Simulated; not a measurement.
# What settings do to one calculation: Sb started on a Cd site in spinel CdIn2S4, 14 atoms, charge +1

unnamed code (PAW, plane waves), atoms fixed. The base input:

```yaml
crystal:
  lattice:
    - [0.000000, 5.424743, 5.424743]
    - [5.424743, 0.000000, 5.424743]
    - [5.424743, 5.424743, 0.000000]
  atoms:
    - { symbol: Sb, position: [0.114818, 0.116716, 0.139054] }
    - { symbol: Cd, position: [0.881800, 0.880513, 0.878247] }
    - { symbol: In, position: [0.502585, 0.512170, 0.494461] }
    - { symbol: In, position: [0.508446, 0.490570, 0.007887] }
    - { symbol: In, position: [0.489939, 0.006637, 0.503960] }
    - { symbol: In, position: [0.002428, 0.503627, 0.495063] }
    - { symbol: S, position: [0.242259, 0.257034, 0.266317] }
    - { symbol: S, position: [0.259424, 0.268211, 0.712736] }
    - { symbol: S, position: [0.259584, 0.719965, 0.258466] }
    - { symbol: S, position: [0.717419, 0.251364, 0.264327] }
    - { symbol: S, position: [0.744298, 0.740967, 0.270010] }
    - { symbol: S, position: [0.736853, 0.743367, 0.738198] }
    - { symbol: S, position: [0.741955, 0.283694, 0.736364] }
    - { symbol: S, position: [0.281298, 0.728543, 0.746753] }
kpoints:
  mp_grid: { grid: [2, 2, 2], shift: [0.5, 0.5, 0.5] }
hamiltonian:
  xc: pbesol
total_charge: 1
scf:
  occupations: { method: fermi_dirac, width: 0.01 }
output:
  forces: true
  eigenvalues: true
  populations: true
  charged_corrections: { epsilon: 17 }
```

Command:

```sh
dft run in.yaml --threads 8 --pin off --max-ram 13300MiB --runs-dir r --events-out ev --progress --plain
```

It converged in 9 iterations and 2.9 s of wall time on 8 threads of a Neoverse-V2 processor, on a host shared with other runs; peak host memory 0.88 GiB; largest force component 0.93 eV/Å. The cutoff was the default, 420 eV. The base isn't a converged reference: it has few k points, and its atoms are unrelaxed. Each run below changes the keys shown and caps the iterations.

```csv
run,changed,ending,iterations,free energy less the base (meV per atom),rms change of forces (eV/Å),change of pressure (GPa),"wall time (s, shared host)"
1,"ecutrho_ratio 6, max_iter 80, total_charge 3",converged,20,other zero,0.661,–,4.5 CPU
2,"dr2_threshold 1e-09, max_iter 80",converged,11,0.0,0.000,–,2.7 CPU
3,"xc_grid 2 (2 is the default), max_iter 70",converged,9,0.0,0.000,–,2.5 CPU
4,"accuracy low, max_iter 4",not converged,–,–,–,–,–
5,"mixing beta 0.2, accuracy high, max_iter 80",converged,12,0.0,0.000,–,3.1 CPU
6,"occupations methfessel_paxton, max_iter 90",converged,9,0.0,0.000,–,2.4 CPU
```

«Other zero»: another functional, charge or dispersion term moves the zero of energy, so the difference says nothing of accuracy.

Q: Which changes leave the result alone, and which of the same physical model moves the forces most?

A: The forces move by under 0.002 eV/Å in runs 2, 3, 5, 6. Among the runs with the same functional, charge and dispersion term, none moves them by over 0.01 eV/Å.

Q: Why did some runs give no result?

A: - run 4: did not converge after 4 iterations: dr2 = 1.04e-3 (threshold 1.00e-7), under the density mixer `msr1`, which `scf.mixing.algorithm: auto` chose by the deck's other keys (type `scf.mixing.algorithm: msr1` to keep it);
